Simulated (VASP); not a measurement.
# CuO: relaxation of the atoms with PBE+D3(BJ)

Slab: CuO, a slab with vacuum.

```
Cu O
1.0
     4.14997    0.00000    0.00000
     0.00000    4.14997    0.00000
     0.00000    0.00000   30.00000
Cu O
2 2
Direct
  0.00000 0.00000 0.50000
  0.50000 0.50000 0.50000
  0.00000 0.50000 0.49991
  0.50000 0.00000 0.50009
```

The cell was built by a generator and needn't be a form met in nature.

The cell isn't the ideal one: biaxial strain +0.070, atoms relaxed.

| Property | Result |
| --- | --- |
| Program | VASP 6.6.1 |
| Task | relaxation of the atoms |
| Functional | PBE |
| Dispersion | D3(BJ) |
| Potentials or basis | VASP PAW PBE potentials, release 64 (Cu, O) |
| Cutoff | 520 eV |
| k mesh | 12 × 12 × 1 |
| Occupations | gaussian, width 0.1 eV |
| Spin | no spin polarisation |
| Dipole correction | yes |
| Further INCAR settings | ALGO = Normal; EDIFF = 1e-06; IBRION = 2; EDIFFG = -0.01; NSW = 60 |

The largest force after relaxing is 0.004 eV/Å. The band gap on the k mesh is none (metal or under the smearing width) and the dispersion energy per atom is -0.093 eV.

Forces in eV/Å, atoms in the order of the input:
```
Cu   0.000  0.000  0.000
Cu   0.000  0.000  0.000
O    0.000  0.000  0.004
O    0.000  0.000 -0.004
```

Final structure:
```
Cu O
1.0
     4.14997    0.00000    0.00000
     0.00000    4.14997    0.00000
     0.00000    0.00000   30.00000
Cu O
2 2
Direct
  0.00000 0.00000 0.50000
  0.50000 0.50000 0.50000
  0.00000 0.50000 0.49991
  0.50000 0.00000 0.50009
```

Levels at points of the mesh, in eV from the Fermi level:
| k point | band 15 | band 16 | band 17 | band 18 | band 19 | band 20 | band 21 |
| --- | --- | --- | --- | --- | --- | --- | --- |
| (0.00, 0.00, 0.00) | -1.33 | -1.30 | -1.18 | -1.09 | 2.31 | 4.87 | 5.66 |
| (0.50, 0.00, 0.00) | -0.47 | -0.47 | -0.43 | -0.43 | 5.59 | 5.59 | 6.23 |
| (0.50, 0.50, 0.00) | 0.05 | 0.05 | 1.54 | 1.54 | 6.27 | 6.27 | 7.43 |

Wall time 4.3 min on 1 thread of Intel(R) Xeon(R) 6975P-C (Granite Rapids) (shared host), peak memory 0.67 GiB.

Caveat: the relaxation stopped at its first step, so nothing moved; the run has no spin polarisation; semilocal functionals often make such compounds metallic where correlation or magnetic order opens a gap, which also shifts bond lengths.
